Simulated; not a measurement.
This Mo₂C structure is the end of a relaxation. The cell was found from a structure generator's guess, not taken from experiment.

Method: DFT PBE, scalar-relativistic, plane waves, PAW. Cutoff 420 eV, Γ-centred mesh, Gaussian smearing, no spin polarisation.

```
CELL_PARAMETERS angstrom
1.49539 0.86336 4.83099
-1.49539 0.86336 4.83099
0.00000 -1.72672 4.83099
ATOMIC_POSITIONS crystal
Mo 0.75138 0.75138 0.75138
Mo 0.24862 0.24862 0.24862
C 0.00000 0.00000 0.00000
```

Formation energies are uncorrected and refer to the elements' standard structures at the same level.

Q: What space group does it have?

A: R-3m (No. 166), the anti-cadmium chloride type. Conventional cell: a = 2.991 Å, c = 14.493 Å. Mo is surrounded by 3 C at 2.12 Å and 12 Mo at 2.94–3.00 Å; C has 6 Mo at 2.12 Å.

Q: How far does it lie from the elements in energy?

A: −0.07 eV/atom. Whether it is stable depends on the other phases of the system, which aren't compared here.

Q: Is it a metal?

A: Yes, bands cross the Fermi level on the 18×18×18 mesh.

The last run used an 18×18×18 mesh for its 3-atom cell and Gaussian smearing of 0.10 eV. The reference form of C is held partly by dispersion forces, which this level lacks. A later test with randomly moved atoms came back to the same energy, though modes that don't fit the test's cell weren't probed.

Wall times with 3 atoms in the input, where recorded: PBE single point (2 runs), 0.71 to 2.2 s each; PBE cell relaxation, 21 s. They ran on one thread of AMD EPYC 9R45 (Zen 5). Launch command: `dft run input.yaml --threads 1 --pin off --max-ram 3072MiB --backend cpu --events-out ev --progress --plain --runs-dir out`. This isn't a like-for-like benchmark. The hosts were shared, and the program was a development build.
